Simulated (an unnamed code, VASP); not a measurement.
**One calculation of TiTe, two programs**

```xyz
2
Lattice="0.0000 3.0501 3.0501 3.0501 0.0000 3.0501 3.0501 3.0501 0.0000" Properties=species:S:1:pos:R:3 pbc="T T T"
Ti    3.0501    3.0501    3.0501
Te    0.0000    0.0000    0.0000
```

The cell comes from a database or a generator and needn't be the stable form of this composition.

Alike in both runs: task single point; functional r2SCAN; k mesh 8 × 8 × 8; occupations fermi-dirac, width 0.05 eV; no spin polarisation; Hubbard terms Ti d U = 5 eV.

|  | VASP | unnamed code |
| --- | --- | --- |
| version | VASP 6.6.1 | unnamed code |
| potentials or method | VASP PAW PBE potentials, release 64 (Ti_sv, Te) | unnamed-code PAW |
| plane-wave cutoff (eV) | 520 | 500 |
| valence electrons in the cell | 18 | 28 |

The unnamed code gave:

| Quantity | Value |
| --- | --- |
| gap on the k mesh at the Fermi level (eV) | none |
| pressure (GPa) | -7.2 |

Q: What did VASP give for the same quantities?

A: gap on the k mesh at the Fermi level (eV): none; pressure (GPa): -9.1.

The programs project onto different local orbitals, so the same U acts differently. A gap of «none» marks a metal or a gap that the smearing closes. The two sets of potentials don't hold the same shells in valence.

Caveats: U without spin polarisation on a metal has little footing; the U is typed as a test and isn't derived for this compound; the PAW data sets were made with another functional, which shifts forces and pressure a little (VASP); the PAW data sets come from PBE, with cores solved anew for the run's functional, which leaves a small shift of forces and pressure (unnamed code). Spin-orbit coupling is left out, which matters for the levels of Te.

Time and hardware:

|  | VASP | unnamed code |
| --- | --- | --- |
| wall time | not given | 5.3 s |
| run on | 1 core | 2 threads |
| processor | Intel Xeon Platinum 8259CL (Skylake/Cascade Lake) | Arm Neoverse V1 |
| launch command | `mpirun -np 1 vasp_std > vasp.out` | `dft run input.yaml --threads 2 --pin off --max-ram 5632MiB --backend cpu --events-out ev --progress --plain --runs-dir out` |

Each time is that of a single run on a shared host, so it is rough. A time includes anything else that the run computed. The unnamed code was a development build. These times show the scale of the cost.
